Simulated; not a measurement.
Strain and the gap of TlI (h-MgO type)

TlI built on the h-MgO prototype, relaxed with r2SCAN in a PAW code. It is hexagonal, P6_3/mmc (No. 194); a = 5.986 Å, c = 7.031 Å in the conventional setting, 54.54 Å³ an atom. Around Tl lie 5 I at 3.46–3.52 Å; around I lie 5 Tl at 3.46–3.52 Å.

The axes x, y and z are those of this cell:
```xyz
4
Lattice="5.9860 0.0000 0.0000 -2.9930 5.1841 0.0000 0.0000 0.0000 7.0308" Properties=species:S:1:pos:R:3 pbc="T T T"
Tl    0.0000    3.4560    1.7577
Tl    2.9930    1.7280    5.2731
I     2.9930    1.7280    1.7577
I     0.0000    3.4560    5.2731
```

Unstrained: PBE gives a direct gap of 2.807 eV at H. r2SCAN gives a direct gap of 3.224 eV at H. Meshes: PBE 6×6×4, r2SCAN 6×6×4. Strains are changes of length per length. After each strain the atoms were relaxed again with r2SCAN within the symmetry that the strain leaves, so tilts or polar shifts that break it weren't tested; points keep the names that they have in the unstrained zone. No spin polarisation. The prototype was imposed, so other structures may be more stable.

Changes of the least gap in eV (an overlap counts as a negative gap):
```csv
strain,volume change (%),space group,PBE,r2SCAN,"energy rise, r2SCAN (meV/atom)"
isotropic -3.73 % on every length,-10.8,P6_3/mmc,-0.218,-0.230,29.9
```

Isotropic -3.73 % on every length. r2SCAN: the gap goes from 3.224 to 2.994 eV (-0.230 eV). Stress change with r2SCAN, compression positive: xx +1.66, yy +1.66, zz +2.07 GPa. For r2SCAN, dE_g/d ln V = 2.0 eV over this step.

Spin-orbit coupling is left out; in compounds of Pb, Bi, Tl or Hg it can lower a gap by up to about 1 eV, split its edges or invert the bands.

Run times: 7 timed runs behind this (inputs of 4 atoms) took 6 s to 4 min of wall time each (median 34 s), on 2 to 4 threads (processor not recorded). For example: PBE single point, 6 s on 4 threads; r2SCAN single point (2 runs), 13 to 34 s each on 2 to 4 threads; PBE band structure, 30 s on 2 threads; r2SCAN relaxation, 90 s on 2 threads; PBE relaxation, 99 s on 2 threads. Each time covers all that its run computed. The program was a development build.
